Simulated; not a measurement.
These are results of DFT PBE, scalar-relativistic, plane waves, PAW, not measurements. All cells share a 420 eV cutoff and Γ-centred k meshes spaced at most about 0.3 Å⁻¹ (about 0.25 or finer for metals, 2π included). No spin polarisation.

These are static total energies at zero pressure.

Task: Which of these relaxed structures of Ta₂F is the lowest in energy?
1.

```
CELL_PARAMETERS angstrom
3.20150 0.00000 0.00000
-1.60075 2.77258 0.00000
0.00000 0.00000 5.77933
ATOMIC_POSITIONS crystal
Ta 0.33333 0.66667 0.33791
Ta 0.66667 0.33333 0.66209
F 0.00000 0.00000 0.00000
```

2.

```
CELL_PARAMETERS angstrom
5.10000 0.00000 0.00000
0.00000 5.10000 0.00000
0.00000 0.00000 3.58950
ATOMIC_POSITIONS crystal
Ta 0.29552 0.29552 0.00000
Ta 0.20448 0.79552 0.50000
Ta 0.70448 0.70448 0.00000
Ta 0.79552 0.20448 0.50000
F 0.00000 0.00000 0.00000
F 0.50000 0.50000 0.50000
```

Result: 1. The other, cell 2, lies 0.49 eV/atom higher. Forms: cell 1 anti-cadmium iodide type, P-3m1; cell 2 anti-rutile type, P4_2/mnm. Counting F atoms around Ta (those within 1.25 times the shortest such distance or 1.15 times the sum of covalent radii; the shortest distance is added where it is long for a bond): cell 1 has Ta 3 from 2.7 Å; cell 2 has Ta 3. Both come from invented guesses. The lowest form computed isn't among them: it has space group C2/m (No. 12), 16.6 Å³/atom and lies 223 meV/atom below the best shown.

These runs have no spin–orbit coupling, which can matter for Ta. In P-3m1 an odd number of electrons in the primitive cell allows no gap without spin; a larger cell or a magnetic state could open one. A magnetic state wasn't ruled out in cells without spin, among them P-3m1. Cells relaxed within their symmetry can be saddle points. Some structure types and database cells were kept out of the candidates from the start, so a known form may be missing.
